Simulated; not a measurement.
Theory: DFT PBE, scalar-relativistic, plane waves, PAW. All cells share a 420 eV cutoff and Γ-centred k meshes spaced at most about 0.3 Å⁻¹ (about 0.25 or finer for metals, 2π included). Spin is collinear in cells that carry moments; the others ran without spin or lost their moments.

All energies are static (0 K, no zero-point motion).

Problem. Order these relaxed structures of Sc3W by energy, lowest first, with the energy over the lowest of them.
A.
(no moments)
```
CELL_PARAMETERS angstrom
4.36138 0.00000 0.00000
0.00000 4.36138 0.00000
0.00000 0.00000 4.36138
ATOMIC_POSITIONS crystal
Sc 0.50000 0.00000 0.50000
Sc 0.00000 0.50000 0.50000
Sc 0.50000 0.50000 0.00000
W 0.00000 0.00000 0.00000
```

B.
(no moments)
```
CELL_PARAMETERS angstrom
0.00000 3.44294 3.44294
3.44294 0.00000 3.44294
3.44294 3.44294 0.00000
ATOMIC_POSITIONS crystal
Sc 0.25000 0.25000 0.25000
Sc 0.75000 0.75000 0.75000
Sc 0.50000 0.50000 0.50000
W 0.00000 0.00000 0.00000
```

C.
(parallel moments up to 0.3 μB)
```
CELL_PARAMETERS angstrom
3.09548 0.00000 0.00000
-1.54774 2.68077 0.00000
0.00000 0.00000 10.22077
ATOMIC_POSITIONS crystal
Sc 0.33333 0.66667 0.23018
Sc 0.33333 0.66667 0.76982
Sc 0.66667 0.33333 0.50000
W 0.66667 0.33333 0.00000
```

Solution. A (0 meV/atom), C (26 meV/atom), B (39 meV/atom). Forms: A Cu3Au (L1_2) type, Pm-3m; C P-6m2; B BiF3 (D0_3) type, Fm-3m. Counting all near atoms (those within 1.25 times the shortest distance at each site; a plus sign parts nearer from farther groups): A has Sc 12, W 12; C has Sc 12, W 12; B has Sc 8+6, W 8+6. All come from invented guesses. The lowest form computed isn't among them: it has the Ni3Sn (D0_19) type, space group P6_3/mmc (No. 194), 20.7 Å³/atom and lies 56 meV/atom below the best shown. Even the lowest of the cells shown lies +0.26 eV/atom against the elements.

For metals, differences of a few meV/atom aren't resolved. These runs have no spin–orbit coupling, which can matter for W. The magnetic state reached may not be the lowest. Cells relaxed within their symmetry can be saddle points. Some candidate types were left out of the draw beforehand, so a known form may be missing.
